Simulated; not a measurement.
Structure search for ZnGa₄O₂

Computed with an electronic-structure code, DFT PBE, scalar-relativistic, plane waves, PAW. Settings: cutoff 420 eV, Γ-centred meshes spaced at most about 0.3 Å⁻¹, and about 0.25 Å⁻¹ or finer for metals (2π included), Gaussian smearing. No spin polarisation.

Energies over the elements count from the elements' standard structures at the same level (O₂ as a molecule), with no fitted energy shifts.

All energies are static (0 K, no zero-point motion). The comparison covers the computed candidates alone.

Invented guesses were relaxed alike, and ends that match in structure were merged. ΔE counts from the first row. Coordination counts Ga or Zn atoms around O (for each partner element, those within 1.25 times its shortest distance or 1.15 times the sum of covalent radii, where it is the nearest in units of that sum or under 1.3). The ends were matched against large subsets of the Crystallography Open Database and the Materials Project, so a missing match doesn't prove that a structure is unreported.

```json
{"#": "1", "reached from": "a cell proposed by chemical analogy", "type and space group": "I-42m (No. 121)", "atoms": "7", "Å³/atom": "16.9", "coordination": "O 4", "ΔE (meV/atom)": "0", "gap on mesh (eV)": "0.00", "in databases": "no match"}
{"#": "2", "reached from": "a cell proposed by chemical analogy", "type and space group": "P-3m1 (No. 164)", "atoms": "7", "Å³/atom": "17.6", "coordination": "O 3", "ΔE (meV/atom)": "52", "gap on mesh (eV)": "0.00", "in databases": "no match"}
{"#": "3", "reached from": "a cell proposed by chemical analogy", "type and space group": "P-4m2 (No. 115)", "atoms": "7", "Å³/atom": "16.3", "coordination": "O 4", "ΔE (meV/atom)": "88", "gap on mesh (eV)": "0.00", "in databases": "no match"}
{"#": "4", "reached from": "LiTa2S4 type (P-3m1)", "type and space group": "P-3m1 (No. 164)", "atoms": "7", "Å³/atom": "17.5", "coordination": "O 3", "ΔE (meV/atom)": "105", "gap on mesh (eV)": "0.00", "in databases": "no match"}
```

The lowest: Space group I-42m (No. 121), tetragonal, a = 4.356 Å, c = 12.483 Å. Around Zn lie 4 Ga at 2.51 Å; Ga has 2 O at 2.06 Å, 1 Zn at 2.51 Å and 1 Ga at 2.61 Å; O has 4 Ga at 2.06 Å. Its energy over the elements is −0.72 eV/atom. It lies below the elements, which doesn't yet make it stable against other compounds or structures. An observed structure of this formula, if there is one, may be missing.

```cif
data_structure
_symmetry_space_group_name_H-M 'P 1'
_symmetry_Int_Tables_number 1
_cell_length_a 6.9600
_cell_length_b 6.9600
_cell_length_c 6.9600
_cell_angle_alpha 143.528
_cell_angle_beta 143.528
_cell_angle_gamma 52.534
_cell_volume 118.43
loop_
_atom_site_label
_atom_site_type_symbol
_atom_site_fract_x
_atom_site_fract_y
_atom_site_fract_z
_atom_site_occupancy
Zn1 Zn 0.00000 0.00000 0.00000 1
Ga1 Ga 0.85386 0.43059 0.00000 1
Ga2 Ga 0.43059 0.85386 0.00000 1
Ga3 Ga 0.14614 0.14614 0.57673 1
Ga4 Ga 0.56941 0.56941 0.42327 1
O1 O 0.25000 0.75000 0.50000 1
O2 O 0.75000 0.25000 0.50000 1
```

The second: Space group P-3m1 (No. 164), trigonal, a = 2.996 Å, c = 15.818 Å. Zn is surrounded by 6 Ga at 2.92 Å and 6 Zn at 3.00 Å; around Ga on its first site lie 3 Zn at 2.92 Å and 6 Ga at 3.00 Å; Ga on its second site is surrounded by 3 O at 1.92 Å and 9 Ga at 2.94–3.00 Å; around O lie 3 Ga at 1.92 Å. Counting Ga or Zn atoms around O, the first has O 4 and the second has O 3. Cells relaxed within their symmetry can be saddle points.

```cif
data_structure
_symmetry_space_group_name_H-M 'P-3m1'
_symmetry_Int_Tables_number 164
_cell_length_a 2.9958
_cell_length_b 2.9958
_cell_length_c 15.8180
_cell_angle_alpha 90.000
_cell_angle_beta 90.000
_cell_angle_gamma 120.000
_cell_volume 122.94
loop_
_atom_site_label
_atom_site_type_symbol
_atom_site_symmetry_multiplicity
_atom_site_Wyckoff_symbol
_atom_site_fract_x
_atom_site_fract_y
_atom_site_fract_z
_atom_site_occupancy
Zn1 Zn 1 a 0.00000 0.00000 0.00000 1
Ga1 Ga 2 d 0.66667 0.33333 0.85164 1
Ga2 Ga 2 d 0.33333 0.66667 0.57520 1
O1 O 2 c 0.00000 0.00000 0.62755 1
```

Some structure types and database cells were kept out of the candidates from the start, so a known form may be missing.
